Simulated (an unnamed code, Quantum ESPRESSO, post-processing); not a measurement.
# Charging H-BN-H chair, 1 layer, part 3 of 5

Wanted: the capacitance of H-BN-H chair, 1 layer by the effective screening medium.

Quantum ESPRESSO 7.5; plane-wave DFT, PBE, GBRV ultrasoft pseudopotentials; geometry by the unnamed code with PAW datasets.

So far. Step 3 (Self-consistent run: charge -0.017 e): Gauss's law asks for a slope of 180.95 q/A = -0.528 eV/Å in the gap; the run gives -0.529. Step 4 (Self-consistent run: charge -0.0085 e): The electrode's potential over the Fermi level goes from 2.026 to 3.766 eV, the far face's from 1.547 to 1.358 eV.

## Step 5: Self-consistent run

q2.in reads:

```
&control
  prefix = 'q2'
  outdir = './out'
  pseudo_dir = './pseudo'
  calculation = 'scf'
  tprnfor = .true.
/
&system
  ibrav = 0
  nat = 4
  ntyp = 3
  ecutwfc = 40
  ecutrho = 200
  occupations = 'smearing'
  smearing = 'fd'
  degauss = 0.004
  assume_isolated = 'esm'
  esm_bc = 'bc3'
  tot_charge = 0.0
/
&electrons
  conv_thr = 1e-08
  mixing_beta = 0.4
  electron_maxstep = 120
  mixing_mode = 'local-TF'
  startingpot = 'file'
/
ATOMIC_SPECIES
  H   1.0080  h_pbe_v1.4.uspp.F.UPF
  N   14.0070  n_pbe_v1.2.uspp.F.UPF
  B   10.8100  b_pbe_v1.4.uspp.F.UPF
CELL_PARAMETERS angstrom
  2.59256861141568 0.00000000000000 0.00000000000000
  -1.29628430570784 2.24523027854013 0.00000000000000
  0.00000000000000 0.00000000000000 18.68666666670000
ATOMIC_POSITIONS crystal
  H   0.666666666667 0.333333333333 0.033480269827
  N   0.666666666667 0.333333333333 0.088842781124
  B   0.333333333333 0.666666666667 0.116451394306
  H   0.333333333333 0.666666666667 0.180576098350
K_POINTS automatic
  30 30 1 0 0 0
```

The run is started by

```
$ cp -r out/q1.save out/q2.save
$ OMP_NUM_THREADS=1 mpirun -n 2 pw.x -nk 2 -in q2.in > q2.out
```

The program printed:

```text
[banner, memory and clock lines left out]
Program PWSCF v.7.5 starts
[...]
Message from routine setup:
[...]
number of electrons       =        10.00
     number of Kohn-Sham states=            9
     kinetic-energy cutoff     =      40.0000  Ry
     charge density cutoff     =     200.0000  Ry
[...]
number of k points=    91  Fermi-Dirac smearing, width (Ry)=  0.0040
[...]
Dense  grid:    34875 G-vectors     FFT dimensions: (  24,  24, 160)
[...]
The initial density is read from file :
[...]
negative rho (up, down):  1.360E-04 0.000E+00
     Starting wfcs are   10 randomized atomic wfcs
[...]
negative rho (up, down):  9.557E-05 0.000E+00
[...]
estimated scf accuracy    <       0.00040084 Ry
[...]
negative rho (up, down):  7.633E-05 0.000E+00
[...]
estimated scf accuracy    <       0.00040532 Ry
[...]
negative rho (up, down):  1.118E-05 0.000E+00
[...]
estimated scf accuracy    <       0.00038683 Ry
[...]
negative rho (up, down):  2.086E-05 0.000E+00
[...]
estimated scf accuracy    <       0.00006533 Ry
[...]
negative rho (up, down):  1.100E-05 0.000E+00
[...]
estimated scf accuracy    <       0.00004951 Ry
[...]
negative rho (up, down):  1.136E-05 0.000E+00
[...]
estimated scf accuracy    <       0.00005200 Ry
[...]
negative rho (up, down):  2.015E-04 0.000E+00
[...]
estimated scf accuracy    <       0.00000916 Ry
[...]
negative rho (up, down):  2.192E-04 0.000E+00
[...]
estimated scf accuracy    <       0.00003288 Ry
[...]
negative rho (up, down):  2.590E-04 0.000E+00
[...]
estimated scf accuracy    <       0.00001152 Ry
[...]
negative rho (up, down):  2.679E-04 0.000E+00
[...]
estimated scf accuracy    <       0.00000056 Ry
[...]
negative rho (up, down):  2.373E-04 0.000E+00
[...]
estimated scf accuracy    <       0.00000168 Ry
[...]
negative rho (up, down):  2.339E-04 0.000E+00
[...]
estimated scf accuracy    <       0.00000129 Ry
[...]
negative rho (up, down):  2.433E-04 0.000E+00
[...]
estimated scf accuracy    <       0.00000059 Ry
[...]
negative rho (up, down):  2.493E-04 0.000E+00
[...]
estimated scf accuracy    <       0.00000044 Ry
[...]
negative rho (up, down):  2.564E-04 0.000E+00
[...]
estimated scf accuracy    <       0.00000015 Ry
[...]
negative rho (up, down):  2.547E-04 0.000E+00
[...]
estimated scf accuracy    <       0.00000002 Ry
[...]
negative rho (up, down):  2.566E-04 0.000E+00
[...]
the Fermi energy is    -6.8847 ev
!    total energy              =     -29.02177895 Ry
     estimated scf accuracy    <          5.3E-09 Ry
     smearing contrib. (-TS)   =      -0.00000000 Ry
     internal energy E=F+TS    =     -29.02177895 Ry
[...]
one-electron contribution =   -1603.09449231 Ry
     hartree contribution      =     802.06298546 Ry
     xc contribution           =      -9.88954980 Ry
     ewald contribution        =     781.89927770 Ry
     convergence has been achieved in  17 iterations
     negative rho (up, down):  2.566E-04 0.000E+00
[...]
Total force =     0.012533     Total SCF correction =     0.000149
[...]
```

Read from the output:

```
Fermi energy                                                   : -6.885 eV
vacuum line at the lower end of the cell, over the Fermi level : 2.464 eV
slope of the potential above                                   : 3.92e-5 eV/Å
vacuum line at the upper end of the cell, over the Fermi level : 6.885 eV
```

The run needed 17 iterations to bring the estimated error under 1e-08 Ry.

The electrode's potential over the Fermi level goes from 3.766 to 6.885 eV, the far face's from 1.358 to 2.464 eV. The neutral sheet has a gap, in which the smearing places the Fermi level.

## Step 6: Ground state: charge 0.0085 e

q3.in is the input of step 5 with these lines changed:

```diff
@@ -1,3 +1,3 @@
 &control
-  prefix = 'q2'
+  prefix = 'q3'
   outdir = './out'
@@ -18,3 +18,3 @@
   esm_bc = 'bc3'
-  tot_charge = 0.0
+  tot_charge = 0.0085
 /
```

The run is started by

```
$ cp -r out/q2.save out/q3.save
$ OMP_NUM_THREADS=1 mpirun -n 2 pw.x -nk 2 -in q3.in > q3.out
```

The program printed:

```text
[banner, memory and clock lines left out]
Program PWSCF v.7.5 starts
[...]
Message from routine setup:
[...]
number of electrons       =         9.99
     number of Kohn-Sham states=            9
     kinetic-energy cutoff     =      40.0000  Ry
     charge density cutoff     =     200.0000  Ry
[...]
number of k points=    91  Fermi-Dirac smearing, width (Ry)=  0.0040
[...]
Dense  grid:    34875 G-vectors     FFT dimensions: (  24,  24, 160)
[...]
The initial density is read from file :
[...]
negative rho (up, down):  2.564E-04 0.000E+00
     Starting wfcs are   10 randomized atomic wfcs
[...]
negative rho (up, down):  2.707E-04 0.000E+00
[...]
estimated scf accuracy    <       0.00048213 Ry
[...]
negative rho (up, down):  2.484E-04 0.000E+00
[...]
estimated scf accuracy    <       0.00042386 Ry
[...]
negative rho (up, down):  2.015E-04 0.000E+00
[...]
estimated scf accuracy    <       0.00030547 Ry
[...]
negative rho (up, down):  1.286E-04 0.000E+00
[...]
estimated scf accuracy    <       0.00003152 Ry
[...]
negative rho (up, down):  1.215E-04 0.000E+00
[...]
estimated scf accuracy    <       0.00004336 Ry
[...]
negative rho (up, down):  1.333E-04 0.000E+00
[...]
estimated scf accuracy    <       0.00000451 Ry
[...]
negative rho (up, down):  1.340E-04 0.000E+00
[...]
estimated scf accuracy    <       0.00000434 Ry
[...]
negative rho (up, down):  1.771E-04 0.000E+00
[...]
estimated scf accuracy    <       0.00000430 Ry
[...]
negative rho (up, down):  2.176E-04 0.000E+00
[...]
estimated scf accuracy    <       0.00000442 Ry
[...]
negative rho (up, down):  2.770E-04 0.000E+00
[...]
estimated scf accuracy    <       0.00000441 Ry
[...]
negative rho (up, down):  3.218E-04 0.000E+00
[...]
estimated scf accuracy    <       0.00000230 Ry
[...]
negative rho (up, down):  2.800E-04 0.000E+00
[...]
estimated scf accuracy    <       0.00000169 Ry
[...]
negative rho (up, down):  2.607E-04 0.000E+00
[...]
estimated scf accuracy    <       0.00000016 Ry
[...]
negative rho (up, down):  2.611E-04 0.000E+00
[...]
estimated scf accuracy    <       0.00000008 Ry
[...]
negative rho (up, down):  2.608E-04 0.000E+00
[...]
estimated scf accuracy    <       0.00000005 Ry
[...]
negative rho (up, down):  2.598E-04 0.000E+00
[...]
estimated scf accuracy    <       0.00000010 Ry
[...]
negative rho (up, down):  2.602E-04 0.000E+00
[...]
estimated scf accuracy    <       0.00000002 Ry
[...]
negative rho (up, down):  2.580E-04 0.000E+00
[...]
the Fermi energy is    -9.7631 ev
!    total energy              =     -29.01620488 Ry
     estimated scf accuracy    <          1.4E-09 Ry
     smearing contrib. (-TS)   =      -0.00009852 Ry
     internal energy E=F+TS    =     -29.01610637 Ry
[...]
one-electron contribution =   -1601.96359964 Ry
     hartree contribution      =     800.93131802 Ry
     xc contribution           =      -9.88310244 Ry
     ewald contribution        =     781.89927770 Ry
     convergence has been achieved in  18 iterations
     negative rho (up, down):  2.580E-04 0.000E+00
[...]
Total force =     0.011953     Total SCF correction =     0.000093
[...]
```

Numbers from this step:

| Quantity | Value |
| --- | --- |
| Fermi energy | -9.763 eV |
| vacuum line at the lower end of the cell, over the Fermi level | 3.809 eV |
| slope of the potential above | 0.2644 eV/Å |
| vacuum line at the upper end of the cell, over the Fermi level | 9.763 eV |

The electrode's potential over the Fermi level goes from 6.885 to 9.763 eV, the far face's from 2.464 to 3.809 eV. The neutral sheet has a gap, in which the smearing places the Fermi level.

## Step 7: Self-consistent run: charge 0.017 e

q4.in is the input of step 6 with these lines changed:

```diff
@@ -1,3 +1,3 @@
 &control
-  prefix = 'q3'
+  prefix = 'q4'
   outdir = './out'
@@ -18,3 +18,3 @@
   esm_bc = 'bc3'
-  tot_charge = 0.0085
+  tot_charge = 0.017
 /
```

The run is started by

```
$ cp -r out/q3.save out/q4.save
$ OMP_NUM_THREADS=1 mpirun -n 2 pw.x -nk 2 -in q4.in > q4.out
```

The program printed:

```text
[banner, memory and clock lines left out]
Program PWSCF v.7.5 starts
[...]
Message from routine setup:
[...]
number of electrons       =         9.98
     number of Kohn-Sham states=            9
     kinetic-energy cutoff     =      40.0000  Ry
     charge density cutoff     =     200.0000  Ry
[...]
number of k points=    91  Fermi-Dirac smearing, width (Ry)=  0.0040
[...]
Dense  grid:    34875 G-vectors     FFT dimensions: (  24,  24, 160)
[...]
The initial density is read from file :
[...]
negative rho (up, down):  2.578E-04 0.000E+00
     Starting wfcs are   10 randomized atomic wfcs
[...]
negative rho (up, down):  2.650E-04 0.000E+00
[...]
estimated scf accuracy    <       0.00076457 Ry
[...]
negative rho (up, down):  2.413E-04 0.000E+00
[...]
estimated scf accuracy    <       0.00055945 Ry
[...]
negative rho (up, down):  2.210E-04 0.000E+00
[...]
estimated scf accuracy    <       0.00023859 Ry
[...]
negative rho (up, down):  1.670E-04 0.000E+00
[...]
estimated scf accuracy    <       0.00003258 Ry
[...]
negative rho (up, down):  1.487E-04 0.000E+00
[...]
estimated scf accuracy    <       0.00002152 Ry
[...]
negative rho (up, down):  1.416E-04 0.000E+00
[...]
estimated scf accuracy    <       0.00000835 Ry
[...]
negative rho (up, down):  1.476E-04 0.000E+00
[...]
estimated scf accuracy    <       0.00000556 Ry
[...]
negative rho (up, down):  1.845E-04 0.000E+00
[...]
estimated scf accuracy    <       0.00000419 Ry
[...]
negative rho (up, down):  1.904E-04 0.000E+00
[...]
estimated scf accuracy    <       0.00000350 Ry
[...]
negative rho (up, down):  2.200E-04 0.000E+00
[...]
estimated scf accuracy    <       0.00000074 Ry
[...]
negative rho (up, down):  2.372E-04 0.000E+00
[...]
estimated scf accuracy    <       0.00000087 Ry
[...]
negative rho (up, down):  2.474E-04 0.000E+00
[...]
estimated scf accuracy    <       0.00000006 Ry
[...]
negative rho (up, down):  2.433E-04 0.000E+00
[...]
estimated scf accuracy    <       0.00000070 Ry
[...]
negative rho (up, down):  2.554E-04 0.000E+00
[...]
estimated scf accuracy    <       0.00000040 Ry
[...]
negative rho (up, down):  2.590E-04 0.000E+00
[...]
the Fermi energy is   -11.3593 ev
!    total energy              =     -29.00960398 Ry
     estimated scf accuracy    <          6.9E-09 Ry
     smearing contrib. (-TS)   =      -0.00017776 Ry
     internal energy E=F+TS    =     -29.00942622 Ry
[...]
one-electron contribution =   -1600.83530634 Ry
     hartree contribution      =     799.80329240 Ry
     xc contribution           =      -9.87668997 Ry
     ewald contribution        =     781.89927770 Ry
     convergence has been achieved in  15 iterations
     negative rho (up, down):  2.590E-04 0.000E+00
[...]
Total force =     0.012727     Total SCF correction =     0.000371
[...]
```

Read from the output:

| Item | Value |
| --- | --- |
| Fermi energy | -11.36 eV |
| vacuum line at the lower end of the cell, over the Fermi level | 3.875 eV |
| slope of the potential above | 0.5287 eV/Å |
| vacuum line at the upper end of the cell, over the Fermi level | 11.36 eV |

The electrode's potential over the Fermi level goes from 9.763 to 11.359 eV, the far face's from 3.809 to 3.875 eV.

## Step 8: SCF with pw.x: charge 0.034 e

q5.in is the input of step 7 with these lines changed:

```diff
@@ -1,3 +1,3 @@
 &control
-  prefix = 'q4'
+  prefix = 'q5'
   outdir = './out'
@@ -18,3 +18,3 @@
   esm_bc = 'bc3'
-  tot_charge = 0.017
+  tot_charge = 0.034
 /
```

The run is started by

```
$ cp -r out/q4.save out/q5.save
$ OMP_NUM_THREADS=1 mpirun -n 2 pw.x -nk 2 -in q5.in > q5.out
```

The program printed:

```text
[banner, memory and clock lines left out]
Program PWSCF v.7.5 starts
[...]
Message from routine setup:
[...]
number of electrons       =         9.97
     number of Kohn-Sham states=            9
     kinetic-energy cutoff     =      40.0000  Ry
     charge density cutoff     =     200.0000  Ry
[...]
number of k points=    91  Fermi-Dirac smearing, width (Ry)=  0.0040
[...]
Dense  grid:    34875 G-vectors     FFT dimensions: (  24,  24, 160)
[...]
The initial density is read from file :
[...]
negative rho (up, down):  2.586E-04 0.000E+00
     Starting wfcs are   10 randomized atomic wfcs
[...]
negative rho (up, down):  2.334E-04 0.000E+00
[...]
estimated scf accuracy    <       0.00465930 Ry
[...]
negative rho (up, down):  3.893E-04 0.000E+00
[...]
estimated scf accuracy    <       0.00350123 Ry
[...]
negative rho (up, down):  3.153E-04 0.000E+00
[...]
estimated scf accuracy    <       0.00039669 Ry
[...]
negative rho (up, down):  2.603E-04 0.000E+00
[...]
estimated scf accuracy    <       0.00032944 Ry
[...]
negative rho (up, down):  1.747E-04 0.000E+00
[...]
estimated scf accuracy    <       0.00007193 Ry
[...]
negative rho (up, down):  1.142E-04 0.000E+00
[...]
estimated scf accuracy    <       0.00003200 Ry
[...]
negative rho (up, down):  7.055E-05 0.000E+00
[...]
estimated scf accuracy    <       0.00002403 Ry
[...]
negative rho (up, down):  8.004E-05 0.000E+00
[...]
estimated scf accuracy    <       0.00000596 Ry
[...]
negative rho (up, down):  1.739E-04 0.000E+00
[...]
estimated scf accuracy    <       0.00001796 Ry
[...]
negative rho (up, down):  2.156E-04 0.000E+00
[...]
estimated scf accuracy    <       0.00001023 Ry
[...]
negative rho (up, down):  1.982E-04 0.000E+00
[...]
estimated scf accuracy    <       0.00000428 Ry
[...]
negative rho (up, down):  2.148E-04 0.000E+00
[...]
estimated scf accuracy    <       0.00000296 Ry
[...]
negative rho (up, down):  2.173E-04 0.000E+00
[...]
estimated scf accuracy    <       0.00000437 Ry
[...]
negative rho (up, down):  2.449E-04 0.000E+00
[...]
estimated scf accuracy    <       0.00000026 Ry
[...]
negative rho (up, down):  2.478E-04 0.000E+00
[...]
estimated scf accuracy    <       0.00000195 Ry
[...]
negative rho (up, down):  2.550E-04 0.000E+00
[...]
estimated scf accuracy    <       0.00000128 Ry
[...]
negative rho (up, down):  2.546E-04 0.000E+00
[...]
estimated scf accuracy    <       0.00000009 Ry
[...]
negative rho (up, down):  2.540E-04 0.000E+00
[...]
estimated scf accuracy    <       0.00000013 Ry
[...]
negative rho (up, down):  2.578E-04 0.000E+00
[...]
estimated scf accuracy    <       0.00000008 Ry
[...]
negative rho (up, down):  2.611E-04 0.000E+00
[...]
estimated scf accuracy    <       0.00000002 Ry
[...]
negative rho (up, down):  2.614E-04 0.000E+00
[...]
the Fermi energy is   -14.4370 ev
!    total energy              =     -28.99347565 Ry
     estimated scf accuracy    <          7.3E-10 Ry
     smearing contrib. (-TS)   =      -0.00039825 Ry
     internal energy E=F+TS    =     -28.99307741 Ry
[...]
one-electron contribution =   -1598.61229793 Ry
     hartree contribution      =     797.58424373 Ry
     xc contribution           =      -9.86430090 Ry
     ewald contribution        =     781.89927770 Ry
     convergence has been achieved in  21 iterations
     negative rho (up, down):  2.614E-04 0.000E+00
[...]
Total force =     0.013951     Total SCF correction =     0.000048
[...]
```

Numbers from this step:

```
Fermi energy                                                   : -14.44 eV
vacuum line at the lower end of the cell, over the Fermi level : 3.942 eV
slope of the potential above                                   : 1.057 eV/Å
vacuum line at the upper end of the cell, over the Fermi level : 14.44 eV
```

The electrode's potential over the Fermi level goes from 11.359 to 14.436 eV, the far face's from 3.875 to 3.942 eV.

Gauss's law asks for a slope of 180.95 q/A = 1.057 eV/Å in the gap; the run gives 1.057.

Each curve counts from the Fermi level of its own run.

The runs together. The potential energy by z:

| z (Å) | potential at -0.017 e (eV) | potential at -0.0085 e (eV) | potential at 0 e (eV) | potential at 0.0085 e (eV) | potential at 0.017 e (eV) | potential at 0.034 e (eV) |
| --- | --- | --- | --- | --- | --- | --- |
| -9 | 1.55 | 1.36 | 2.46 | 3.81 | 3.88 | 3.94 |
| -8 | 1.55 | 1.36 | 2.46 | 3.81 | 3.88 | 3.94 |
| -7 | 1.55 | 1.36 | 2.46 | 3.81 | 3.88 | 3.94 |
| -6 | 1.54 | 1.36 | 2.46 | 3.81 | 3.88 | 3.94 |
| -5 | 1.54 | 1.35 | 2.46 | 3.81 | 3.88 | 3.94 |
| -4 | 1.52 | 1.34 | 2.46 | 3.81 | 3.88 | 3.94 |
| -3 | 1.47 | 1.31 | 2.46 | 3.81 | 3.87 | 3.94 |
| -2 | 1.36 | 1.24 | 2.46 | 3.81 | 3.87 | 3.94 |
| -1 | 1.11 | 1.08 | 2.41 | 3.76 | 3.82 | 3.89 |
| 0 | 0.0833 | 0.198 | 1.68 | 3.02 | 3.08 | 3.14 |
| 1 | -2.54 | -2.34 | -0.774 | 0.550 | 0.596 | 0.634 |
| 2 | -18.5 | -18.3 | -16.7 | -15.4 | -15.3 | -15.3 |
| 3 | 0.626 | 0.909 | 2.56 | 3.96 | 4.07 | 4.18 |
| 4 | 3.97 | 4.35 | 6.09 | 7.60 | 7.81 | 8.13 |
| 5 | 4.28 | 4.88 | 6.86 | 8.59 | 9.04 | 9.83 |
| 6 | 3.79 | 4.65 | 6.88 | 8.88 | 9.59 | 10.9 |
| 7 | 3.26 | 4.39 | 6.88 | 9.14 | 10.1 | 12.0 |
| 8 | 2.74 | 4.12 | 6.88 | 9.41 | 10.6 | 13.0 |
| 9 | 2.21 | 3.86 | 6.88 | 9.67 | 11.2 | 14.1 |

## Step 9: Potential against charge, and the capacitance

Table of electrode's potential less the Fermi level by charge of the slab:

| charge of the slab (1e13 e/cm²) | electrode's potential less the Fermi level (eV) |
| --- | --- |
| -2.92 | 2.03 |
| -1.46 | 3.77 |
| 0.00 | 6.88 |
| 1.46 | 9.76 |
| 2.92 | 11.4 |
| 5.84 | 14.4 |

Slopes between neighbouring charges; a slope that includes zero charge spans the gap. Table of differential capacitance by charge of the slab:

| charge of the slab (1e13 e/cm²) | differential capacitance (μF/cm²) |
| --- | --- |
| -2.19 | 1.34 |
| -0.73 | 0.750 |
| 0.73 | 0.813 |
| 2.19 | 1.47 |
| 4.38 | 1.52 |

(Continued in part 4 of 5.)

[Logs are printed without paths, hosts, clocks, repeated set-up lines and the standing remarks that a program may print on its own settings, such as how far it seeks lower states.]

[Hosts, paths, dates, database ids (printed as entryN), source tags and the programs' standing remarks are cut or masked in the printed files.]

[Maps of the electrostatic potential energy from the unnamed code leave out the sawtooth potential of an applied field or a dipole correction, so their vacuum need not be flat; planar profiles and work functions include it.]
